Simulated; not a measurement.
# LaNi2Si2 (ThCr2Si2 type): the equilibrium volume, part 3 of 3

At what volume is LaNi2Si2 (ThCr2Si2 type) free of pressure?

DFT r²SCAN, scalar-relativistic, plane waves, PAW (the target; the first runs use scalar-relativistic PBE). The steps go on from the part before.

**4. Volume 16.308 Å³/atom, shape and atoms relaxed**

Input file input.yaml:

```yaml
crystal:
  lattice:
    - [-2.050198403, 2.050198403, 4.8498132992]
    - [2.050198403, -2.050198403, 4.8498132992]
    - [2.050198403, 2.050198403, -4.8498132992]
  atoms:
    - { symbol: La, position: [0.0, 0.0, 0.0] }
    - { symbol: Ni, position: [0.75, 0.25, 0.5], spin: 0.05 }
    - { symbol: Ni, position: [0.25, 0.75, 0.5], spin: 0.05 }
    - { symbol: Si, position: [0.3642299938, 0.3642299938, 0.0] }
    - { symbol: Si, position: [0.6357700062, 0.6357700062, 0.0] }
basis:
  ecutwfc: 500
  ecutrho_ratio: 4
kpoints:
  mp_grid: { grid: [10, 10, 10] }
hamiltonian:
  xc: r2scan
scf:
  occupations: { method: gaussian, width: 0.05 }
output:
  forces: true
  stress: true
  eigenvalues: true
  populations: true
magnetization:
  spin_polarized: true
relax:
  f_tol: 0.01
  max_steps: 40
  cell: { stress_tol: 0.1, fix: [volume] }
```

The run is started by

```
> dft run input.yaml --threads 4 --pin off --max-ram 8192MiB --backend cpu --events-out ev --progress --plain --runs-dir out
```

The log of the run, shortened:

```text
Warning: RAYON_NUM_THREADS=4 ignored (pool sized by the plan → 4); use --threads N
La: projections on atomic orbitals take those of the free atom [Kr 4d10] 4f0 5s2 5p6 5d1 6s2, of charge +0.00 (hamiltonian.pseudopotentials.projection_atoms); the dataset's partial waves leave at most 1.9e-5 of an orbital's norm unspanned inside its sphere
[...]
Pseudopotentials: kind: paw
Pseudopotential: La, paw, valence charge 11, recommended cutoff 500 eV (meta_gga), La.paw
Pseudopotential: Ni, paw, valence charge 18, recommended cutoff 500 eV (meta_gga), Ni.paw
[...]
WARN: the starting moments were not kept: the SCF closed with an absolute magnetisation of 3.4e-5 μB, where they sum to 0.1 μB in size (2 sites). That is at most 0.1 of that sum. Measured as dr2_m measures the in/out step, that magnetisation stands 7.3e-10 eV from none, at or under the [...]
    - { symbol: Ni, position: [0.7500000000000002, 0.25, 0.5000000000000001] }
    - { symbol: Ni, position: [0.25, 0.7500000000000002, 0.5000000000000001] }
    - { symbol: Si, position: [0.36470688594903056, 0.36470688594903056, 2.1843245559285734e-35] }
    - { symbol: Si, position: [0.6352931140509696, 0.6352931140509696, 1.6786814114985381e-34] }
--- Löwdin populations: 5 sites ---
  site symbol       q [e]    m [muB]
     0     La     10.9234    -0.0000
     1     Ni     17.4725    -0.0000
     2     Ni     17.4725    -0.0000
     3     Si      4.3374    -0.0000
     4     Si      4.3374    -0.0000
  spilling = 0.008308 (of n_electrons = 55.000000)
```

It took 2.8 min on 4 threads of Arm Neoverse V2, shared host; peak memory 1.3 GiB.

How the relaxation went:

```csv
step,energy from step 1 (meV/atom),largest force component (eV/Å),pressure (GPa),volume (Å³/atom)
1,0.0,0.035,-0.14,16.308
2,0.0,0.022,-0.17,16.308
3,0.0,0.000,-0.24,16.308
4,0.0,0.000,-0.24,16.308
```

Step 1 is the start. Step 4 repeats the geometry before it on a plane-wave basis chosen anew for the final cell, which leaves the energy as it was. The run keeps the 16 symmetry operations that it found, so it can't reach a distortion that breaks them.

Read off: volume 16.308 Å³/atom, pressure -0.24 GPa, no gap, no moment left.

**5. Volume 16.276 Å³/atom, shape and atoms relaxed**

Input file input.yaml:

```yaml
crystal:
  lattice:
    - [-2.0496422474, 2.0496422474, 4.8429333774]
    - [2.0496422474, -2.0496422474, 4.8429333774]
    - [2.0496422474, 2.0496422474, -4.8429333774]
  atoms:
    - { symbol: La, position: [0.0, 0.0, 0.0] }
    - { symbol: Ni, position: [0.75, 0.25, 0.5], spin: 0.05 }
    - { symbol: Ni, position: [0.25, 0.75, 0.5], spin: 0.05 }
    - { symbol: Si, position: [0.3647068859, 0.3647068859, 0.0] }
    - { symbol: Si, position: [0.6352931141, 0.6352931141, 0.0] }
basis:
  ecutwfc: 500
  ecutrho_ratio: 4
kpoints:
  mp_grid: { grid: [10, 10, 10] }
hamiltonian:
  xc: r2scan
scf:
  occupations: { method: gaussian, width: 0.05 }
output:
  forces: true
  stress: true
  eigenvalues: true
  populations: true
magnetization:
  spin_polarized: true
relax:
  f_tol: 0.01
  max_steps: 40
  cell: { stress_tol: 0.1, fix: [volume] }
```

The run is started by

```
> dft run input.yaml --threads 4 --pin off --max-ram 8192MiB --backend cpu --events-out ev --progress --plain --runs-dir out
```

The log of the run, shortened:

```text
Warning: RAYON_NUM_THREADS=4 ignored (pool sized by the plan → 4); use --threads N
La: projections on atomic orbitals take those of the free atom [Kr 4d10] 4f0 5s2 5p6 5d1 6s2, of charge +0.00 (hamiltonian.pseudopotentials.projection_atoms); the dataset's partial waves leave at most 1.9e-5 of an orbital's norm unspanned inside its sphere
[...]
[... 3 set-up lines as earlier in the session ...]
[...]
WARN: the starting moments were not kept: the SCF closed with an absolute magnetisation of 6.8e-5 μB, where they sum to 0.1 μB in size (2 sites). That is at most 0.1 of that sum. Measured as dr2_m measures the in/out step, that magnetisation stands 5.0e-9 eV from none, at or under the [...]
    - [2.0496422474, 2.0496422474, -4.8429333774]
  atoms:
    - { symbol: La, position: [0.0, 0.0, 0.0] }
    - { symbol: Ni, position: [0.7500000000000001, 0.24999999999999994, 0.5000000000000001] }
    - { symbol: Ni, position: [0.24999999999999994, 0.7500000000000001, 0.5000000000000001] }
    - { symbol: Si, position: [0.3647068859, 0.3647068859, 0.0] }
    - { symbol: Si, position: [0.6352931141, 0.6352931141, 0.0] }
--- Löwdin populations: 5 sites ---
  site symbol       q [e]    m [muB]
     0     La     10.9266     0.0000
     1     Ni     17.4723     0.0000
     2     Ni     17.4723     0.0000
     3     Si      4.3358     0.0000
     4     Si      4.3358     0.0000
  spilling = 0.008310 (of n_electrons = 55.000000)
```

Wall time 98 s (4 threads of Arm Neoverse V2, shared host); peak memory 1.2 GiB.

How the relaxation went:

```csv
step,energy from step 1 (meV/atom),largest force component (eV/Å),pressure (GPa),volume (Å³/atom)
1,0.0,0.009,0.02,16.276
2,0.0,0.009,0.02,16.276
```

Step 1 is the start. Step 2 repeats the geometry before it on a plane-wave basis chosen anew for the final cell, which leaves the energy as it was. The run keeps the 16 symmetry operations that it found, so it can't reach a distortion that breaks them.

Result: volume 16.276 Å³/atom, pressure 0.02 GPa, a metal on this mesh, no moment left.

**6. Pressure against volume so far**

```csv
step,level,mesh,relaxed,volume (Å³/atom),pressure (GPa)
2,PBE,8×8×8,all,16.431,0.11
3,r²SCAN,10×10×10,"shape, atoms",16.431,-1.12
4,r²SCAN,10×10×10,"shape, atoms",16.308,-0.24
5,r²SCAN,10×10×10,"shape, atoms",16.276,0.02
```

How the cell compares, before and after:

| cell as typed | before | after | change |
| --- | --- | --- | --- |
| a (Å) | 5.920 | 5.644 | -4.7 % |
| b (Å) | 5.920 | 5.644 | -4.7 % |
| c (Å) | 5.920 | 5.644 | -4.7 % |
| α (°) | 140.73 | 137.41 | -3.32° |
| β (°) | 140.73 | 137.41 | -3.32° |
| γ (°) | 56.74 | 61.80 | +5.06° |
| volume (Å³/atom) | 16.489 | 16.276 | -1.3 % |
| shortest distance (Å) | 2.372 | 2.331 | -1.7 % |
| space group | I4/mmm | I4/mmm | same |

**7. Summary of results**

The summary covers parts 1 to 3. Changes of volume or cell count from the first structure of part 1.

| quantity | value |
| --- | --- |
| volume | 16.276 Å³/atom |
| pressure | 0.02 GPa |
| conventional cell | a = 4.099 Å, b = 4.099 Å, c = 9.686 Å, α = 90.00°, β = 90.00°, γ = 90.00° |
| gap on the mesh | none (metal) |

From the first run shown, the volume went from 16.49 to 16.28 Å³/atom (-1.3 %) in 4 runs, where the pressure is zero within 0.02 GPa. A run loses the moments it was seeded with; other starts can end magnetic.
